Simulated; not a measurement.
**Every step of a relaxation of PtSO (1H layer)**

DFT, r2SCAN, PAW with the program's default frozen-core files, scalar-relativistic; a Γ-centred 12×12×1 k mesh, Fermi–Dirac smearing of 0.02 eV, no spin polarisation. The run relaxes the plane's vectors and the atoms.

Command: `dft run input.yaml --threads 1 --pin off --max-ram 3584MiB --backend cpu --events-out ev --progress --plain --runs-dir out` It took 3.8 min on 1 thread of Arm Neoverse V1, with other jobs on the host, peak memory 0.97 GiB.

```yaml
crystal:
  lattice:
    - [3.133, 0.0, 0.0]
    - [-1.5665, 2.7132575901, 0.0]
    - [0.0, 0.0, 22.0]
  atoms:
    - { symbol: Pt, position: [0.0, 0.0, 0.5] }
    - { symbol: O, position: [0.3333333333, 0.6666666667, 0.5701090909] }
    - { symbol: S, position: [0.3333333333, 0.6666666667, 0.4298909091] }
  periodic: [true, true, false]
kpoints:
  mp_grid: { grid: [12, 12, 1] }
scf:
  occupations: { method: fermi_dirac, width: 0.02 }
hamiltonian:
  xc: r2scan
  pseudopotentials: { kind: paw }
output:
  forces: true
  stress: true
relax:
  f_tol: 0.01
  max_steps: 60
  cell: {}
```

The program lengthens the vector along the normal, which doesn't repeat.

Each step lists its free energy a cell above the last geometry, the cell vectors (Å), and Cartesian positions (Å) with forces (eV/Å).

The first step:

```
step 1  dF = 784.11 meV
  cell 3.1330 0.0000 0.0000  -1.5665 2.7133 0.0000  0.0000 0.0000 29.9696
  Pt 0.0000 0.0000 11.0000   0.0000 0.0000 0.8232
  O 0.0000 1.8088 12.5424   0.0000 0.0000 -2.6813
  S 0.0000 1.8088 9.4576   0.0000 0.0000 1.8582
```

Spin–orbit coupling is left out, which matters for the heavy atoms. The PAW files were made under PBE. Where bands touch without spin–orbit coupling, it can open a gap.

**Question.** Where does the relaxation end, and by which steps?

**Answer.** After 7 geometries, with a shortest distance of 2.253 Å. The further steps:
```
step 2  dF = 258.78 meV
  cell 3.1441 0.0000 0.0000  -1.5720 2.7229 0.0000  0.0000 0.0000 29.9696
  Pt 0.0000 0.0000 11.0619   0.0000 0.0000 -0.5256
  O 0.0000 1.8152 12.3432   0.0000 0.0000 -0.3008
  S 0.0000 1.8152 9.5948   0.0000 0.0000 0.8263
step 3  dF = 138.91 meV
  cell 3.2236 0.0000 0.0000  -1.6118 2.7917 0.0000  0.0000 0.0000 29.9696
  Pt 0.0000 0.0000 11.0504   0.0000 0.0000 -1.2674
  O 0.0000 1.8612 12.2692   0.0000 0.0000 0.3896
  S 0.0000 1.8612 9.6804   0.0000 0.0000 0.8778
step 4  dF = 96.00 meV
  cell 3.3433 0.0000 0.0000  -1.6716 2.8954 0.0000  0.0000 0.0000 29.9696
  Pt 0.0000 0.0000 10.9315   0.0000 0.0000 2.1100
  O 0.0000 1.9302 12.1894   0.0000 0.0000 -0.3877
  S 0.0000 1.9302 9.8791   0.0000 0.0000 -1.7223
step 5  dF = 9.11 meV
  cell 3.3332 0.0000 0.0000  -1.6666 2.8866 0.0000  0.0000 0.0000 29.9696
  Pt 0.0000 0.0000 10.9945   0.0000 0.0000 -0.5687
  O 0.0000 1.9244 12.2162   0.0000 0.0000 0.1039
  S 0.0000 1.9244 9.7893   0.0000 0.0000 0.4646
step 6  dF = 0.11 meV
  cell 3.3414 0.0000 0.0000  -1.6707 2.8938 0.0000  0.0000 0.0000 29.9696
  Pt 0.0000 0.0000 10.9773   0.0000 0.0000 0.0465
  O 0.0000 1.9292 12.2043   0.0000 0.0000 0.0079
  S 0.0000 1.9292 9.8184   0.0000 0.0000 -0.0543
step 7  dF = 0.00 meV
  cell 3.3412 0.0000 0.0000  -1.6706 2.8935 0.0000  0.0000 0.0000 29.9696
  Pt 0.0000 0.0000 10.9786   0.0000 0.0000 -0.0055
  O 0.0000 1.9290 12.2062   0.0000 0.0000 0.0019
  S 0.0000 1.9290 9.8152   0.0000 0.0000 0.0032
step 8  dF = -2.48 meV  (same geometry on a basis chosen anew; earlier energies don't compare to the last digit)
  cell 3.3412 0.0000 0.0000  -1.6706 2.8935 0.0000  0.0000 0.0000 29.9696
  Pt 0.0000 0.0000 10.9786   0.0000 0.0000 -0.0058
  O 0.0000 1.9290 12.2062   0.0000 0.0000 0.0019
  S 0.0000 1.9290 9.8152   0.0000 0.0000 0.0039
```
